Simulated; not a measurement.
Computed with DFT PBE, scalar-relativistic, plane waves, PAW. Settings: cutoff 420 eV, Γ-centred meshes spaced at most about 0.3 Å⁻¹, and about 0.25 Å⁻¹ or finer for metals (2π included), Gaussian smearing. No spin polarisation.

All energies are static (0 K, no zero-point motion).

Compare these two cells of Cs3H, each relaxed at this level.

1.

Space group Pmmm (No. 47). a = 5.038 Å, b = 6.498 Å, c = 9.343 Å, α = 90.00°, β = 90.00°, γ = 90.00°
| atom | site | symmetry | x | y | z |
| --- | --- | --- | --- | --- | --- |
| Cs | 1c | mmm | 0.0000 | 0.0000 | 0.5000 |
| Cs | 2t | mm2 | 0.5000 | 0.5000 | 0.2610 |
| H | 1g | mmm | 0.0000 | 0.5000 | 0.5000 |

2.

Space group Fm-3m (No. 225). a = 10.726 Å, b = 10.726 Å, c = 10.726 Å, α = 90.00°, β = 90.00°, γ = 90.00°
| atom | site | symmetry | x | y | z |
| --- | --- | --- | --- | --- | --- |
| Cs | 4b | m-3m | 0.5000 | 0.0000 | 0.0000 |
| Cs | 8c | -43m | 0.2500 | 0.7500 | 0.7500 |
| H | 4a | m-3m | 0.0000 | 0.0000 | 0.0000 |

**Question.** Which would you expect to be lower, and how large is the difference?

**Answer.** Cell 1 is lower, by 0.32 eV/atom. Cell 1 has space group Pmmm (No. 47), 76.5 Å³/atom and no gap on its mesh; cell 2 has the BiF3 (D0_3) type, space group Fm-3m (No. 225), 77.1 Å³/atom and no gap. Counting Cs atoms around H (those within 1.25 times the shortest such distance or 1.15 times the sum of covalent radii; a plus sign parts nearer from farther groups; the shortest distance is added where it is long for a bond), cell 1 has H 6 and cell 2 has H 8+6 from 4.6 Å. Even the lower one lies +0.05 eV/atom against the reference forms of the elements (uncorrected), a margin that errors in the energy of the gaseous reference can exceed. Both come from invented guesses.

With hydrogen, zero-point motion can shift such differences by 10 meV/atom or more. Cells relaxed within their symmetry can be saddle points.
